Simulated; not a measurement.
Ca3MgF8 on the sites of the fluorite structure (relaxed group Cmmm) was put through the program (plane waves). The cell was relaxed beforehand with r2SCAN.

Structure:
```xyz
12
Lattice="3.7307 -5.3248 0.0000 3.7307 5.3248 0.0000 0.0000 0.0000 3.7864" Properties=species:S:1:pos:R:3 pbc="T T T"
Mg    0.0000    0.0000    0.0000
F     3.7307    1.3343    1.8932
F     3.7307    4.0860    1.8932
Ca    1.8653   -2.6624    1.8932
F     5.7075   -1.2843    0.0000
F     5.7075    1.2843    0.0000
Ca    1.8653    2.6624    1.8932
F     1.7538   -1.2843    0.0000
F     1.7538    1.2843    0.0000
Ca    3.7307    0.0000    0.0000
F     3.7307   -4.0860    1.8932
F     3.7307   -1.3343    1.8932
```

Main lines of the log:
```
Crystal: 12 atoms, lattice volume = 150.434 Å³
Basis set: ecut = 500 eV, 3819 PW (Γ)
Bands: 60, of which v1, the nominal top of the filled ones, is band 48 counted from 1 (47 counted from 0)
Symmetry: 8 space group operations
k-points: 52 of 96 (irreducible under 1 space group operation, time reversal used)
Free energy (F): -13895.156713 eV
Fermi energy:    3.241299 eV
--- Per-component energies (eV) ---
  E_band       = -1028.454982
  E_kinetic    = 2588.726623
  E_local      = -7885.547683
  E_nonlocal   = 866.385281
  E_hartree    = 2822.179898
  E_xc         = -1080.303416
  E_vxc        = -1563.316860
  E_paw        = -4513.796675
  E_vpaw       = -785.465243
  E_vtau       = 106.394715
  E_ewald      = -6691.869779
  E_core_change = -0.939336
--- Dielectric response (ions clamped): 3 representative field directions + reference, on 52 of 96 k-points ---
  ε∞ (high-frequency dielectric tensor):
        2.179923     0.000000     0.000000
        0.000000     2.179675     0.000000
        0.000000     0.000000     2.172926
  Born effective charges Z* (e; rows j = field, columns β = displacement):
    site 0:
         2.19508    0.00000    0.00000
         0.00000    2.21192    0.00000
         0.00000    0.00000    2.16638
    site 1:
        -1.16830    0.00000    0.00000
         0.00000   -1.17539    0.00000
         0.00000    0.00000   -1.17973
    site 2:
        -1.18877    0.00000    0.00000
         0.00000   -1.14593    0.00000
         0.00000    0.00000   -1.07583
    site 3:
         2.34541    0.00110    0.00000
        -0.00452    2.33446    0.00000
         0.00000    0.00000    2.30717
    site 4:
        -1.12804    0.02959    0.00000
         0.03237   -1.14456    0.00000
         0.00000    0.00000   -1.16144
    site 5:
        -1.12804   -0.02959    0.00000
        -0.03237   -1.14456    0.00000
         0.00000    0.00000   -1.16144
    site 6:
         2.34541   -0.00110    0.00000
         0.00452    2.33446    0.00000
         0.00000    0.00000    2.30717
    site 7:
        -1.12804   -0.02959    0.00000
        -0.03237   -1.14456    0.00000
         0.00000    0.00000   -1.16144
    site 8:
        -1.12804    0.02959    0.00000
         0.03237   -1.14456    0.00000
         0.00000    0.00000   -1.16144
    site 9:
         2.34039    0.00000    0.00000
         0.00000    2.34003    0.00000
         0.00000    0.00000    2.37616
    site 10:
        -1.18877    0.00000    0.00000
         0.00000   -1.14593    0.00000
         0.00000    0.00000   -1.07583
    site 11:
        -1.16830    0.00000    0.00000
         0.00000   -1.17539    0.00000
         0.00000    0.00000   -1.17973
```

**Question.** What input produced it? Give the YAML.

**Answer.**
```yaml
crystal:
  # lattice and atoms as above
kpoints:
  mp_grid: { grid: [4, 4, 6] }
hamiltonian:
  xc: r2scan
scf:
  occupations: { method: fixed }
dielectric: {}
```
The term E_vtau belongs to a meta-GGA, which reads the kinetic-energy density. A response with clamped ions alone is the dielectric block. Close relatives of this functional can't be ruled out from these lines alone. Keys that aren't typed take their defaults; thresholds and the kind of smearing can't be read off these lines.

Wall time 58 s on 1 × NVIDIA H100 80GB HBM3 with 2 threads of AMD EPYC 7R13 Processor (Zen 3), on a shared host, load about 3.0 per core; peak host memory 3.4 GiB.

The cell comes from a prototype generator: it can be a known phase or a hypothetical one. Spin polarisation is off.

For a response run the program warns that the ground state's bands aren't all converged, so ε∞ carries an extra error.
